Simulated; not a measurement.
InGaN2, ordered on the wurtzite lattice (Cm) with 8 atoms a cell: a band-structure calculation (PBE). The geometry is the r2SCAN minimum.

Input file:
```yaml
crystal:
  lattice:
    - [6.2125962556, -1.6759032569, -0.041247105]
    - [6.2125962556, 1.6759032569, -0.041247105]
    - [-2.7615991114, 0.0, 5.1582686616]
  atoms:
    - { symbol: Ga, position: [0.9964128764, 0.9964128764, 0.332411058] }
    - { symbol: Ga, position: [0.2549249356, 0.2549249356, 0.91705757] }
    - { symbol: "N", position: [0.8129205015, 0.8129205015, 0.132077535] }
    - { symbol: "N", position: [0.0732188435, 0.0732188435, 0.7162398772] }
    - { symbol: In, position: [0.505604766, 0.505604766, 0.8357499248] }
    - { symbol: In, position: [0.7458065886, 0.7458065886, 0.4149685713] }
    - { symbol: "N", position: [0.3115899112, 0.3115899112, 0.6633559607] }
    - { symbol: "N", position: [0.5495215773, 0.5495215773, 0.238139503] }
kpoints:
  mp_grid: { grid: [8, 8, 6] }
  band_path:
    path:
      - [[0.0, 0.0, 0.0], [0.2735741668352, -0.2735741668352, 3.366601379771e-18]]
      - [[0.7264258331648, 0.2735741668352, -1.184661727955e-17], [0.5, 0.5, -1.184661727955e-17], [0.0, 0.0, 0.0], [-6.300658313415e-18, -7.098475464097e-18, 0.5], [0.2496524127564, -0.2496524127564, 0.5]]
      - [[-0.2496524127564, -0.7503475872436, 0.5], [-0.5, -0.5, 0.5], [0.0, 0.0, 0.0]]
      - [[-8.651249040563e-18, -0.5, 0.5], [0.0, 0.0, 0.0], [0.5, -2.537067188909e-17, -5.923308639775e-18]]
    npoints: 10
hamiltonian:
  xc: pbe
scf:
  occupations: { method: fermi_dirac, width: 0.02 }
  n_extra_bands: 6
output:
  forces: true
  stress: true
  eigenvalues: true
```

Command: `dft run input.yaml --threads 4 --pin off --max-ram 6451MiB --backend cpu --events-out ev --progress --plain --runs-dir out`. It took 5.5 s on 4 threads of AMD EPYC 9B45 (Zen 5), on a shared host, load about 0.1 per core; peak host memory 0.74 GiB.

Question: What will the output look like, and what does it show?

Answer: Abridged output:
```
scf.n_extra_bands = 6 over 36 filled bands (N_el = 72.0): the run solves 42 bands
Functional definition: PBE
Crystal: 8 atoms, lattice volume = 107.031 Å³
Basis set: ecut = 420 eV, 2121 PW (Γ)
Symmetry: 2 space group operations
Space group: Cm (ITA 8)
k-points: 114 of 384 (time reversal used)
SCF iter   1: HF=-20298.594360 eV  Δρ=2.27e-3  dr2=7.30e-3
SCF iter   2: HF=-20298.593690 eV  Δρ=8.98e-4  dr2=7.06e-4
SCF iter   3: HF=-20298.593761 eV  Δρ=4.18e-4  dr2=2.14e-4
SCF iter   4: HF=-20298.593799 eV  Δρ=1.35e-4  dr2=2.13e-5
SCF iter   5: HF=-20298.593807 eV  Δρ=4.97e-5  dr2=2.61e-6
SCF iter   6: HF=-20298.593808 eV  Δρ=1.54e-5  dr2=2.88e-7
SCF iter   7: HF=-20298.593808 eV  Δρ=6.70e-6  dr2=5.14e-8
SCF 1 converged in 7 iterations: F = -20298.593808 eV  dr2 = 5.14e-8
SCF converged after 7 iterations
Free energy (F): -20298.593808 eV
Fermi energy:    9.998052 eV
--- Forces (eV/Å), atoms counted from 1 ---
  atom   1  Ga    -0.02278      0.00000    -0.00982
  atom   2  Ga    -0.04649      0.00000      0.07422
  atom   3  N     -0.02150      0.00000      0.01532
  atom   4  N     -0.00459      0.00000      0.00985
  atom   5  In      0.00887      0.00000      0.00960
  atom   6  In      0.02578      0.00000    -0.06016
  atom   7  N       0.04695      0.00000    -0.02628
  atom   8  N       0.01379      0.00000    -0.01274
--- Stress (GPa, compression-positive) ---
        4.926107       0.000000       0.027695
        0.000000       4.833391       0.000000
        0.027695       0.000000       4.853604
  P = ⅓ Tr σ = 4.8710 GPa (48.710 kbar)
```
The trailing digits, and the zero of the energies, depend on the potentials and thresholds.

Levels along the path, in eV from the valence top (v1 is the last filled band, c1 the first empty one):
```tsv
point	distance (1/Å)	v1	c1
Γ	0.00	0.00	0.49
·	0.51	-0.50	2.90
C	1.03	-1.35	4.59
C₂	1.03	-1.35	4.59
·	1.37	-1.18	3.88
·	1.79	-0.37	2.88
Y₂	1.87	-0.30	2.82
·	2.10	-0.16	2.09
·	2.39	-0.01	0.65
Γ	2.45	0.00	0.49
·	2.69	-0.10	1.60
·	3.00	-0.43	2.88
M₂	3.06	-0.46	2.95
·	3.44	-0.79	3.43
·	3.90	-1.02	3.48
D	4.00	-0.99	3.41
D₂	4.00	-0.99	3.41
·	4.28	-0.86	3.27
·	4.75	-0.53	3.30
A	4.94	-0.42	3.17
·	5.12	-0.28	2.52
·	5.42	-0.02	0.92
Γ	5.54	0.00	0.49
L₂	5.54	-0.93	3.58
·	5.76	-0.85	3.64
·	6.30	-0.19	1.96
Γ	6.62	0.00	0.49
·	6.82	-0.09	1.33
·	7.31	-0.75	3.63
V₂	7.60	-1.07	4.71
```

PBE gives a direct gap of 0.49 eV at Γ. With the atoms held, the mean pressure is +4.87 GPa (compression positive). The largest force is 0.09 eV/Å.

The cell comes from a prototype generator: it can be a known phase or a hypothetical one. Spin polarisation is off.

Spin-orbit coupling is left out, which matters wherever the heavy atoms make up the band edges.
